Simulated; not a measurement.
**Calculated electric field gradients for Ta3N5**

The cell is a measured structure from the Crystallography Open Database (COD), ions relaxed with PBE at fixed cell.

```yaml
crystal:
  lattice:
    - [1.94310, -5.10590, 0.00000]
    - [1.94310, 5.10590, 0.00000]
    - [0.00000, 0.00000, 10.26240]
  atoms:
    - { symbol: Ta, position: [0.80167, 0.19833, 0.75000] }
    - { symbol: Ta, position: [0.19833, 0.80167, 0.25000] }
    - { symbol: Ta, position: [0.86626, 0.13374, 0.05967] }
    - { symbol: Ta, position: [0.13374, 0.86626, 0.55967] }
    - { symbol: Ta, position: [0.13374, 0.86626, 0.94033] }
    - { symbol: Ta, position: [0.86626, 0.13374, 0.44033] }
    - { symbol: N, position: [0.23633, 0.76367, 0.75000] }
    - { symbol: N, position: [0.76367, 0.23633, 0.25000] }
    - { symbol: N, position: [0.95302, 0.04698, 0.62004] }
    - { symbol: N, position: [0.04698, 0.95302, 0.12004] }
    - { symbol: N, position: [0.04698, 0.95302, 0.37996] }
    - { symbol: N, position: [0.95302, 0.04698, 0.87996] }
    - { symbol: N, position: [0.69051, 0.30949, 0.57337] }
    - { symbol: N, position: [0.30949, 0.69051, 0.07337] }
    - { symbol: N, position: [0.30949, 0.69051, 0.42663] }
    - { symbol: N, position: [0.69051, 0.30949, 0.92663] }
```

Atoms are numbered from 1 in the order listed; like atoms form one site, named after its first atom.

Method: Kohn–Sham DFT, LDA, plane waves and PAW, scalar-relativistic, 420 eV cutoff, Γ-centred 8×8×3 k-points, Fermi–Dirac smearing 0.02 eV.

Conventions: |V_zz| ≥ |V_yy| ≥ |V_xx|, η = (V_xx − V_yy)/V_zz, C_Q = eQV_zz/h. Directions are in the Cartesian axes of the cell vectors above, for the atom listed; none is given where the gradient is under 0.02 or η is above 0.95.

```
site  first atom          first shell  V_zz (10²¹ V/m²)     η  direction of V_zz (x, y, z)
 Ta1           1   6 N at 2.04–2.14 Å             -8.88  0.02               0.00 0.00 1.00
 Ta3           3   6 N at 1.95–2.26 Å             10.82  0.62               0.00 0.10 0.99
  N7           7  4 Ta at 2.05–2.22 Å              0.82  0.24               0.00 0.00 1.00
  N9           9  3 Ta at 1.95–2.05 Å             -2.56  0.87              0.00 0.98 -0.21
 N13          13  4 Ta at 2.03–2.26 Å              0.78  0.24               0.00 0.74 0.67
```

At this cell the LDA pressure is -6 GPa, so with LDA the cell would shrink if it were relaxed. Without spin–orbit coupling the gradients at and beside Ta can be off by some per cent, at some sites by more.

Run time: the run behind this (16 atoms in its input) needed 15 s (wall time) on 4 threads of Arm Neoverse V2, with a peak memory of 0.99 GiB. Command: `dft run input.yaml --threads 4 --pin off --max-ram 8192MiB --backend cpu --events-out ev --progress --plain --runs-dir out`. The host was shared, so the time is rough. The program was a development build.
